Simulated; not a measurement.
The guess for Al2As5 was made by a generator: species swapped into a database cell of Rb2Te5 (C2/m, No. 12), with Al on the Rb sites and As on the Te sites. Lengths were set from tabulated atomic sizes, so they are only a guess.

```cif
data_structure
_symmetry_space_group_name_H-M 'C2/m'
_symmetry_Int_Tables_number 12
_cell_length_a 9.8032
_cell_length_b 7.7454
_cell_length_c 4.8521
_cell_angle_alpha 90.000
_cell_angle_beta 116.964
_cell_angle_gamma 90.000
_cell_volume 328.37
loop_
_atom_site_label
_atom_site_type_symbol
_atom_site_symmetry_multiplicity
_atom_site_Wyckoff_symbol
_atom_site_fract_x
_atom_site_fract_y
_atom_site_fract_z
_atom_site_occupancy
Al1 Al 4 i 0.81837 0.50000 0.64140 1
As1 As 2 a 0.00000 0.00000 0.00000 1
As2 As 8 j 0.09226 0.23766 0.75896 1
```

Computed with an electronic-structure code, DFT PBE, scalar-relativistic, plane waves, PAW. Cutoff 420 eV, Gaussian smearing, Γ-centred meshes. Cell and atoms relax first on a coarse mesh, the cell is then made exact in the group found at 0.06 to 0.08 Å, and last on a converged mesh; the steps can't lower the symmetry of their start. No spin polarisation.

A guess keeps its type if space group and coordination stay and the shape of the cell changes little (axis ratios within about 15 %, angles within 6°); the volume may change.

**Question.** Does this structure survive the relaxation?

**Answer.** It doesn't keep its type. The symmetry stays C2/m (No. 12). The volume per atom grows by 3.4 %, from 23.5 to 24.2 Å³. The shortest distance goes from 2.34 Å (As–As) to 2.46 Å (As–As). Counting neighbours within 15 % of an atom's shortest distance, the start has Al 9, As 2/4 and the end Al 5, As 4/6. In detail, at the end Al is surrounded by 5 As at 2.54–2.60 Å; As on a site of symmetry 2/m has 2 Al at 2.54 Å and 4 As at 2.77 Å; around As on a site of symmetry 1 lie 1 As at 2.46 Å, 2 Al at 2.58–2.60 Å and 1 As at 2.77 Å.

```cif
data_structure
_symmetry_space_group_name_H-M 'C2/m'
_symmetry_Int_Tables_number 12
_cell_length_a 8.7764
_cell_length_b 7.7221
_cell_length_c 5.1360
_cell_angle_alpha 90.000
_cell_angle_beta 102.770
_cell_angle_gamma 90.000
_cell_volume 339.47
loop_
_atom_site_label
_atom_site_type_symbol
_atom_site_symmetry_multiplicity
_atom_site_Wyckoff_symbol
_atom_site_fract_x
_atom_site_fract_y
_atom_site_fract_z
_atom_site_occupancy
Al1 Al 4 i 0.72252 0.50000 0.41185 1
As1 As 2 a 0.00000 0.00000 0.00000 1
As2 As 8 j 0.11645 0.23374 0.68361 1
```

The last run used a 6×6×6 mesh for its 7-atom cell and Gaussian smearing of 0.10 eV. An odd number of electrons in the primitive cell allows no gap without spin; a larger cell or a magnetic state could open one. The cell is a metal run without spin; a magnetic state may lie lower. A structure relaxed within its symmetry needn't be a true minimum. Another cell of the same search, in P3m1, lies 185 meV/atom lower, so this cell isn't the stable form at this level.

In counts of neighbours, a slash parts the counts of unlike sites.

Cost: 3 of the runs behind this (PBE cell relaxation; inputs of 7 to 14 atoms) took 3.1 to 17 min of wall time each, on one thread of Intel Xeon at 2.7 GHz. Launch command: `dft run input.yaml --threads 1 --pin off --max-ram 2560MiB --backend cpu --events-out ev --progress --plain --runs-dir out`. The hosts were shared, so the times are rough. The program was a development build.
